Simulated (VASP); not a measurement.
Set up this calculation in VASP 6.6.1, as the native input.

```
Task                   : single point
Functional             : PBE
Potentials or basis    : VASP PAW PBE potentials, release 64 (Te, O)
Cutoff                 : 520 eV
k mesh                 : 15 × 15 × 15
Occupations            : gaussian, width 0.1 eV
Spin                   : no spin polarisation
Dipole correction      : no
Further INCAR settings : ALGO = Fast; EDIFF = 1e-07; NBANDS = 16
```

The structure of TeO2 lies in POSCAR:

```
TeO2
1.0
    1.9039896469      1.0992689352      3.1099583840
   -1.9039896469      1.0992689352      3.1099583840
    0.0000000000     -2.1985378703      3.1099583840
Te O
1 2
Direct
    0.0000000000      0.0000000000      0.0000000000
    0.7500133885      0.7500133885      0.7500133885
    0.2499866115      0.2499866115      0.2499866115
```

The cell was built by a generator and needn't be a form met in nature.

The cell isn't the ideal one: species swapped into the PbI2 type (R-3m, No. 166).

One way to write it, as run:

INCAR

```
SYSTEM = TeO2
  PREC = Accurate
  ENCUT = 520
  EDIFF = 1E-7
  ISMEAR = 0
  SIGMA = 0.1
  LREAL = .FALSE.
  LASPH = .TRUE.
  NELM = 60
  ALGO = Fast
  ISIF = 2
  LWAVE = .FALSE.
  LCHARG = .FALSE.
  GGA = PE
  NBANDS = 16
```

KPOINTS

```
Automatic mesh
0
G
  15 15 15
  0 0 0
```

Potentials or basis: VASP PAW PBE potentials, release 64 (Te, O).

Command:

```sh
$ cat potpaw_PBE.64/Te/POTCAR potpaw_PBE.64/O/POTCAR > POTCAR
$ mpirun -np 1 vasp_std > vasp.out
```

Results of the run:

| Item | Value |
| --- | --- |
| Pressure | -0.9 GPa |
| Band gap on the k mesh | 0.85 eV, indirect (least direct gap 2.37 eV) |

Caveat: spin-orbit coupling is left out, which moves the levels of the heavy elements; an odd mesh through Γ misses points on the zone boundary, where band edges often lie.

Run time: 2.2 min on 1 thread of Intel(R) Xeon(R) Platinum 8559C (Emerald Rapids) (shared host), peak memory 0.3 GiB.
